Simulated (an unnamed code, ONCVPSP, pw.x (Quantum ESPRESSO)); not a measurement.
Equation-of-state test of one ONCV potential (silicon (Si))

| Quantity | Value |
| --- | --- |
| Element | silicon (Si) |
| Generator | ONCVPSP 4.0.1.1 (patched build) |
| Type | optimised norm-conserving Vanderbilt (ONCV) |
| Functional | PBEsol |
| Relativity | scalar-relativistic |
| Frozen core | [Ne] |
| Valence charge | 4 |
| Reference configuration | 3s2 3p0.5 (charge +1.5) |
| Partial waves | 3s: rc 1.70 bohr, ncon 3, nbas 8, qcut 4.9 1/bohr, 1 projector; 3p: rc 1.50 bohr, ncon 4, nbas 7, qcut 5.2 1/bohr, 1 projector; d scattering state at 0.1 Ha: rc 1.70 bohr, ncon 3, nbas 6, qcut 6.4 1/bohr, 2 projectors, debl 3.8 Ha |
| Local potential | polynomial inside 1.10 bohr (lpopt 5, dvloc0 0 Ha) |
| Core correction | Teter function, fcfact 3.25, rcfact 1 |

Atomic tests: cutoffs needed: 11 Ha and 58 Ha (the cutoffs (Ha) at which the residual kinetic energy of the hardest occupied pseudo-wave falls to 1 and 0.1 mHa per electron); ghost test: no bound ghost flagged; GHOST(+) flagged for s at 15.1 eV; largest excitation error: +46 meV (all-electron minus pseudo) for 3s1 3p0, out of 4 test configurations.

Crystal test: diamond Si in pw.x 7.5, no spin, 9³ k-points, Fermi–Dirac smearing 0.01 Ry, cutoffs 135/540 Ry. The reference is all-electron LAPW (unnamed code) with the same functional, mesh and smearing; V0 and B0 come from Birch–Murnaghan fits to the pressures at five volumes. Errors are pseudo minus all-electron; Δ is the rms difference of the E(V) curves that follow from these fits, minima aligned, over ±6 % about the mean V0. Mesh and smearing are coarse, so the numbers serve the comparison and aren't converged zero-temperature values; the lattice is a test structure that the element need not adopt.

All-electron: a0 = 5.432 Å (V0 = 20.04 Å³/atom), B0 = 93.4 GPa.

Q: How far does the potential miss the all-electron equation of state?

A: mean pressure error (GPa): -0.81; a0 (Å): 5.416; a0 error (%): -0.29; B0 error (%): +0.5; Δ (meV/atom): 3.5. The generator flags a localised state at positive energy (s at 15 eV).

```tsv
V (Å³/atom)	P all-electron (GPa)	P pseudo (GPa)
19.005	5.52	4.55
19.505	2.66	1.78
20.005	0.14	-0.66
20.505	-2.06	-2.80
21.005	-4.00	-4.67
```

Q: At the middle volume, how do free energy and pressure move when the wave cutoff is lowered (ecutrho kept at four times it)?

A:

```json
{"cutoff (Ry)": "61", "shift of F (meV/atom)": "+20.6", "shift of P (GPa)": "-0.04"}
{"cutoff (Ry)": "81", "shift of F (meV/atom)": "+14.7", "shift of P (GPa)": "+0.15"}
{"cutoff (Ry)": "108", "shift of F (meV/atom)": "+8.1", "shift of P (GPa)": "-0.15"}
```

Input at the middle volume:

```
&control
  calculation='scf', prefix='x', pseudo_dir='./', outdir='./tmp', tstress=.true., disk_io='low'
/
&system
  ibrav=0, nat=2, ntyp=1, ecutwfc=135, ecutrho=540, nbnd=11,
  occupations='smearing', smearing='fd', degauss=0.01
/
&electrons
  conv_thr=1e-09, mixing_beta=0.4, electron_maxstep=70
/
ATOMIC_SPECIES
Si 1.0 Si.UPF
CELL_PARAMETERS angstrom
  0.00000000 2.71464380 2.71464380
  2.71464380 0.00000000 2.71464380
  2.71464380 2.71464380 0.00000000
ATOMIC_POSITIONS crystal
Si 0.0000 0.0000 0.0000
Si 0.2500 0.2500 0.2500
K_POINTS automatic
9 9 9 0 0 0
```

```bash
pw.x < Si.scf.in > Si.scf.out
```

Lines of the output:

```
Message from routine setup:
     using ibrav=0 with symmetry is DISCOURAGED, use correct ibrav instead
     lattice parameter (alat)  =       7.2548  a.u.
     unit-cell volume          =     270.0009 (a.u.)^3
     number of electrons       =         8.00
     number of Kohn-Sham states=           11
     kinetic-energy cutoff     =     135.0000  Ry
     charge density cutoff     =     540.0000  Ry
     scf convergence threshold =      1.0E-09
     Exchange-correlation= PBESOL
     number of k points=    35  Fermi-Dirac smearing, width (Ry)=  0.0100
     iteration #  1     ecut=   135.00 Ry     beta= 0.40
     total energy              =     -16.15078118 Ry
     estimated scf accuracy    <       0.16628459 Ry
     iteration #  2     ecut=   135.00 Ry     beta= 0.40
     total energy              =     -16.13659523 Ry
     estimated scf accuracy    <       0.04542621 Ry
     iteration #  3     ecut=   135.00 Ry     beta= 0.40
     total energy              =     -16.14003015 Ry
     estimated scf accuracy    <       0.00104707 Ry
     iteration #  4     ecut=   135.00 Ry     beta= 0.40
     total energy              =     -16.14015343 Ry
     estimated scf accuracy    <       0.00011488 Ry
     iteration #  5     ecut=   135.00 Ry     beta= 0.40
     total energy              =     -16.14016777 Ry
     estimated scf accuracy    <       0.00000039 Ry
     iteration #  6     ecut=   135.00 Ry     beta= 0.40
     total energy              =     -16.14016823 Ry
     estimated scf accuracy    <       0.00000041 Ry
     iteration #  7     ecut=   135.00 Ry     beta= 0.40
     the Fermi energy is     6.3810 ev
!    total energy              =     -16.14016828 Ry
     estimated scf accuracy    <          8.4E-10 Ry
     smearing contrib. (-TS)   =      -0.00035668 Ry
     The total energy is F=E-TS. E is the sum of the following terms:
     one-electron contribution =       4.77980831 Ry
     hartree contribution      =       1.07348873 Ry
     xc contribution           =      -5.19196065 Ry
     ewald contribution        =     -16.80114799 Ry
     convergence has been achieved in   7 iterations
          total   stress  (Ry/bohr**3)                   (kbar)     P=       -6.59
```

The run at the middle volume (35 k-points, 7 iterations) took about 28 s on one core of a shared host (Neoverse-V2, 96 threads, 371 GiB, load 11).
